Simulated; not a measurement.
**Structures of TaH3: which is lowest?**

Plane-wave DFT with scalar-relativistic PAW potentials, cutoff 420 eV, Γ-centred meshes chosen by cell and gap, Gaussian smearing with energies taken to zero width. Every cell was relaxed (cell and atoms) in a run of its own, within the symmetry of its start. Functional: PBE.

Relaxed structures (starts from databases or built by putting these elements on another compound's sites):
A. P6_3/mmc, 8 atoms in the computed cell, a = 3.301 Å, c = 5.577 Å; sites (symmetry × multiplicity) Ta -6m2 × 2, H -6m2 × 2 + 3m. × 4; start: built
B. P6_3/mmc, 8 atoms in the computed cell, a = 4.727 Å, c = 2.925 Å; sites (symmetry × multiplicity) Ta -6m2 × 2, H mm2 × 6; start: built
C. C2, 8 atoms in the computed cell, a = 8.470 Å, b = 4.865 Å, c = 3.091 Å, β = 95.3°; sites (symmetry × multiplicity) Ta 1 × 4, H 1 × 4 + 1 × 4 + 1 × 4; start: built

Rank them by energy. Could pressure change the order?

| structure | group | E − E(lowest) (meV/atom) | V (Å³/atom) | gap on mesh (eV) |
| --- | --- | --- | --- | --- |
| C | C2 | 0.0 | 7.93 | 0.00 |
| B | P6_3/mmc | 73 | 7.07 | 0.00 |
| A | P6_3/mmc | 81 | 6.58 | 0.00 |

C is lowest, 73 meV/atom under B. A is denser by 1.35 Å³/atom, so pressure favours it: ΔE/ΔV, with ΔE in eV and 1 eV/Å³ = 160.2 GPa, gives about 10 GPa for equal enthalpy if both cells were rigid, a rough figure since the two compress differently. Other structures may lie lower than all of these, and vibrations aren't counted.

Spin-orbit coupling is left out, which matters for the bands of heavy elements.

Time and hardware: 3 timed runs behind this (PBE cell relaxation; inputs of 8 atoms) took 28 s to 4.2 min of wall time each, on one thread of Arm Neoverse V1 or Arm Neoverse V2. Launch command: `dft run input.yaml --threads 1 --pin off --max-ram 2560MiB --backend cpu --events-out ev --progress --plain --runs-dir out`. The hosts were shared, so the times are rough. The program was a development build.
